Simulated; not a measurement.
## A plane-wave run on LaSi2Ru3

The input, for the program (plane waves, PAW):

```yaml
crystal:
  lattice:
    - [3.032247, 5.252003, 0.0]
    - [-3.032247, 5.252003, 0.0]
    - [0.0, 0.0, 3.252429]
  atoms:
    - { symbol: Si, position: [0.3333, 0.3334, 0.0] }
    - { symbol: Si, position: [0.6666, 0.6667, 0.0] }
    - { symbol: Ru, position: [0.5, 0.5, 0.5] }
    - { symbol: Ru, position: [0.5, 0.0, 0.5] }
    - { symbol: Ru, position: [0.0, 0.5, 0.5] }
    - { symbol: La, position: [0.0, 0.0, 0.0] }
  symmetry: { tolerance: 0.0003 }
kpoints:
  mp_grid: { grid: [7, 7, 10], shift: [0, 0, 0] }
  band_path:
    path:
      - [0.0, 0.0, 0.0]
      - [0.49999997, -1.4e-07, 0.0]
      - [0.66666653, 0.33333313, 0.0]
      - [0.0, 0.0, 0.0]
      - [0.0, 0.0, 0.5]
      - [0.49999997, -1.4e-07, 0.5]
      - [0.66666653, 0.33333313, 0.5]
      - [0.0, 0.0, 0.5]
      - [0.49999997, -1.4e-07, 0.5]
      - [0.49999997, -1.4e-07, 0.0]
      - [0.66666653, 0.33333313, 0.5]
    npoints: 6
magnetization:
  spin_polarized: false
scf:
  occupations: { method: fermi_dirac, width: 0.0242 }
  lower_state_search: "off"
  max_iter: 200
hamiltonian:
  pseudopotentials: { kind: paw }
  xc: pbe
basis:
  ecutwfc: 420
  fft_grid_basis: typed
output:
  forces: true
  stress: true
  eigenvalues: true
  bader: true
  populations: true
  elf: true
  write_potential: true
  volumetric_format: npy
  dos:
    e_range: [-12, 8]
    de: 0.05
    projected: { site_lists: { La: [La], Ru: [Ru], Si: [Si] } }
checkpoint:
  read: saved_state
```

The saved state is an earlier solution for the same cell, perhaps on another mesh. 

Excerpt of what it printed:

```
Warning: the atoms were moved onto the symmetric positions of the space group found under crystal.symmetry.tolerance 3.0e-4 (fractional; no operation is sought that the atoms, as they stand in a round, miss by more than twice it, and no atom is moved by as much as it), and the run uses the moved positions.
La: projections on atomic orbitals take those of the free atom [Kr 4d10] 4f0 5s2 5p6 5d1 6s2, of charge +0.00 (hamiltonian.pseudopotentials.projection_atoms); the dataset's partial waves leave at most 1.9e-5 of an orbital's norm unspanned inside its sphere
Pseudopotentials: kind: paw
Pseudopotential: Si, paw, valence charge 4, recommended cutoff 420 eV (normal), Si.paw
Pseudopotential: Ru, paw, valence charge 16, recommended cutoff 420 eV (normal), Ru.paw
Pseudopotential: La, paw, valence charge 11, recommended cutoff 420 eV (normal), La.paw
Functional definition: PBE
  exchange = pbe_x(kappa = kappa, mu = beta*pi^2/3)
  correlation = pbe_c(beta = beta)
Crystal: 6 atoms, lattice volume = 103.592 Å³
Basis set: ecut = 420 eV, 2009 PW (Γ), exchange–correlation on 90×90×48 points (8 copies of the dense FFT grid, shifted against one another)
Bands: 41, of which v1, the nominal top of the filled ones, is band 34 counted from 1 (33 counted from 0)
Symmetry: 24 space group operations
Space group: P6/mmm (ITA 191), of the structure as read, at distance tolerance 1.4e-3 Å
k-points: 48 of 490
Initial density: read from a saved state, or passed on in memory by an earlier SCF of this step, an earlier step, the calling program or the single point that the run made first
Functional: x = pbe(κ = 0.804, μ = 0.2195), c = pbe(β = 0.0667)
SCF iter   1: F=—  Δρ=2.50e-3  dr2=9.56e-3
SCF iter   2: F=—  Δρ=9.69e-4  dr2=1.22e-3
SCF iter   3: F=—  Δρ=2.07e-4  dr2=5.01e-5
SCF iter   4: F=—  Δρ=4.41e-5  dr2=1.78e-6
SCF iter   5: F=—  Δρ=1.09e-5  dr2=1.45e-7
SCF iter   6: F=-25161.4349 eV  Δρ=2.74e-6  dr2=8.90e-9
Free energy (F): -25161.4349 eV
Harris-Foulkes:  -25161.4349 eV  (|F-HF|=4.01e-9)
Internal energy: -25161.4301 eV  (E = F + TS)
E sigma→0 (E₀):  -25161.4325 eV
Entropy (-TS):   -0.0047 eV (-0.790 meV/atom)
Fermi energy:    15.5372 eV
--- Per-component energies (eV) ---
  E_band       = -420.4994
  E_kinetic    = 1826.8529
  E_local      = -6005.7832  (includes V_loc(G=0)·N_el)
  E_nonlocal   = 1180.6479
  E_hartree    = 2139.3622
  E_xc         = -824.6562
  E_vxc        = -963.0168  (∫ρ·V_xc dr)
  E_paw        = -16827.2754  (= ΣΔE_a)
  E_vpaw       = -737.9186  (= ΣTr[D̂ρ^β])
  E_aug_tail   = -0.0005  (compensation charges beyond the density's cutoff)
  E_ewald      = -6650.5779
  E_smearing   = -0.0047  (= −TS)
--- Stress (GPa, compression-positive) ---
       -4.4987       0.0000       0.0000
        0.0000      -4.4987       0.0000
        0.0000       0.0000       0.9488
  P = ⅓ Tr σ = -2.6828 GPa (-26.828 kbar)
--- Bader charges: 6 sites ---
  site symbol  charge [e]  shift [e]
     0     Si      0.5040     0.0078
     1     Si      0.5040     0.0078
     2     Ru     -0.8152     0.0052
     3     Ru     -0.8152     0.0052
     4     Ru     -0.8152     0.0052
     5     La      1.4376     0.0000
```

Origin: a known structure type with other elements, at an estimated volume, so it need not be a known compound. Caveats: f levels without a U or exact exchange are poorly placed.

Run time: the run behind this (6 atoms in its input) needed 74 s of wall time on one thread (processor not recorded). The program was a development build.
